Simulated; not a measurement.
Method: DFT PBE, scalar-relativistic, plane waves, PAW. All cells share a 420 eV cutoff and Γ-centred k meshes spaced at most about 0.3 Å⁻¹ (about 0.25 or finer for metals, 2π included). No spin polarisation in the final relaxations.

Temperature and zero-point effects are left out.

Two forms of Mo₂Ru₃ were relaxed alike.

A.

```yaml
crystal:
  lattice:
    - [2.76459, 0.00000, 0.00000]
    - [-1.38230, 2.39421, 0.00000]
    - [0.00000, 0.00000, 22.01355]
  atoms:
    - { symbol: Mo, position: [0.33333, 0.66667, 0.64872] }
    - { symbol: Mo, position: [0.33333, 0.66667, 0.85128] }
    - { symbol: Mo, position: [0.66667, 0.33333, 0.14872] }
    - { symbol: Mo, position: [0.66667, 0.33333, 0.35128] }
    - { symbol: Ru, position: [0.33333, 0.66667, 0.04960] }
    - { symbol: Ru, position: [0.33333, 0.66667, 0.25000] }
    - { symbol: Ru, position: [0.33333, 0.66667, 0.45040] }
    - { symbol: Ru, position: [0.66667, 0.33333, 0.75000] }
    - { symbol: Ru, position: [0.66667, 0.33333, 0.95040] }
    - { symbol: Ru, position: [0.66667, 0.33333, 0.54960] }
```

B.

```yaml
crystal:
  lattice:
    - [2.75372, 0.00000, 0.00000]
    - [-1.37686, 2.38479, 0.00000]
    - [0.00000, 0.00000, 22.29073]
  atoms:
    - { symbol: Mo, position: [0.66667, 0.33333, 0.05543] }
    - { symbol: Mo, position: [0.66667, 0.33333, 0.44457] }
    - { symbol: Mo, position: [0.33333, 0.66667, 0.94457] }
    - { symbol: Mo, position: [0.33333, 0.66667, 0.55543] }
    - { symbol: Ru, position: [0.66667, 0.33333, 0.25000] }
    - { symbol: Ru, position: [0.66667, 0.33333, 0.65359] }
    - { symbol: Ru, position: [0.66667, 0.33333, 0.84641] }
    - { symbol: Ru, position: [0.33333, 0.66667, 0.15359] }
    - { symbol: Ru, position: [0.33333, 0.66667, 0.34641] }
    - { symbol: Ru, position: [0.33333, 0.66667, 0.75000] }
```

Question: Which arrangement of the elements on these sites is preferred, and by what margin?

Answer: A is lower, by 59 meV/atom. The two share one framework of sites and differ in which element sits where. A has Mo and Ru ordered on hcp sites, space group P6_3/mmc (No. 194), 14.6 Å³/atom and no gap on its mesh; B has Mo and Ru ordered on hcp sites, space group P6_3/mmc (No. 194), 14.6 Å³/atom and no gap. Counting all near atoms (those within 1.25 times the shortest distance at each site), A and B both have Mo 12, Ru 12. Even the lower one lies +0.05 eV/atom against the reference forms of the elements (uncorrected), so neither is stable at this level. Both come from invented guesses.

Cells relaxed within their symmetry can be saddle points.

Timing: of two of the runs behind this (PBE cell relaxation; inputs of 10 atoms), the shorter took 8.5 min of wall time and the longer 8.6 min, on one thread of Intel Xeon at 2.5 GHz (Skylake/Cascade Lake). Launch command: `dft run input.yaml --threads 1 --pin off --max-ram 2560MiB --backend cpu --events-out ev --progress --plain --runs-dir out`. The hosts were shared with other jobs. The program was a development build.
